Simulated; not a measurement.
**What strain does to CaS (CsCl type)**

CaS in the CsCl-type structure, relaxed with r2SCAN. It is cubic, Pm-3m (No. 221); a = 3.477 Å in the conventional setting, 21.02 Å³ an atom. Ca has 8 S at 3.01 Å; S has 8 Ca at 3.01 Å.

The axes x, y and z are those of this cell:
```
CELL_PARAMETERS angstrom
3.47687 0.00000 0.00000
0.00000 3.47687 0.00000
0.00000 0.00000 3.47687
ATOMIC_POSITIONS crystal
Ca 0.00000 0.00000 0.00000
S 0.50000 0.50000 0.50000
```

Unstrained: The PBE gap is direct at M: 1.337 eV. The r2SCAN gap is direct at M: 1.785 eV. The HSE06 gap is direct at M: 2.258 eV. Meshes: PBE 8×8×8, r2SCAN 8×8×8, HSE06 6×6×6. Strains are changes of length per length. After each strain the atoms were relaxed again with r2SCAN within the symmetry that the strain leaves, so tilts or polar shifts that break it weren't tested; points keep the names that they have in the unstrained zone. The cell comes from a prototype generator: it can be a known phase or a hypothetical one. Spin polarisation is off.

Changes of the least gap in eV (an overlap counts as a negative gap):

| strain | volume change (%) | space group | PBE | r2SCAN | HSE06 | energy rise, r2SCAN (meV/atom) |
| --- | --- | --- | --- | --- | --- | --- |
| isotropic +1.65 % on every length | +5.0 | Pm-3m | +0.050 | +0.051 | +0.044 | 10.1 |
| uniaxial -3.71 % along x | -3.7 | P4/mmm | -0.421 | -0.439 | -0.425 | 18.7 |
| uniaxial +0.36 % along z | +0.4 | P4/mmm | -0.013 | -0.013 | -0.014 | 0.2 |

Isotropic +1.65 % on every length. HSE06: the gap goes from 2.258 to 2.302 eV (+0.044 eV). Stress change with r2SCAN, compression positive: xx -2.86, yy -2.86, zz -2.86 GPa. For HSE06, dE_g/d ln V = 0.9 eV over this step.

Uniaxial -3.71 % along x, other directions held. HSE06: the gap goes from 2.258 to 1.833 eV (-0.425 eV). Stress change with r2SCAN, compression positive: xx +8.00, yy -0.01, zz -0.01 GPa.

Uniaxial +0.36 % along z, other directions held. HSE06: the gap goes from 2.258 to 2.244 eV (-0.014 eV). Stress change with r2SCAN, compression positive: xx +0.01, yy +0.01, zz -0.71 GPa.

The meshes of the hybrids are coarse, so their gaps aren't converged to the digits shown.

Timing: 15 timed runs behind this (inputs of 2 atoms) took 0.61 to 37 s of wall time each (median 2.2 s), on 2 to 4 threads of AMD EPYC 7R43 (Zen 3), where recorded. Of these: PBE single point (3 runs), 0.61 to 0.85 s each on 4 threads; PBE band structure, 0.93 s on 2 threads; PBE relaxation, 1.5 s on 2 threads; r2SCAN single point (4 runs), 1.3 to 2.5 s each on 2 to 4 threads; r2SCAN relaxation, 4.8 s on 2 threads; HSE06 single point (4 runs), 19 to 37 s each on 2 to 4 threads. The times give a sense of scale, and aren't a controlled comparison. Some hosts were shared, so the times are rough. The program was a development build.
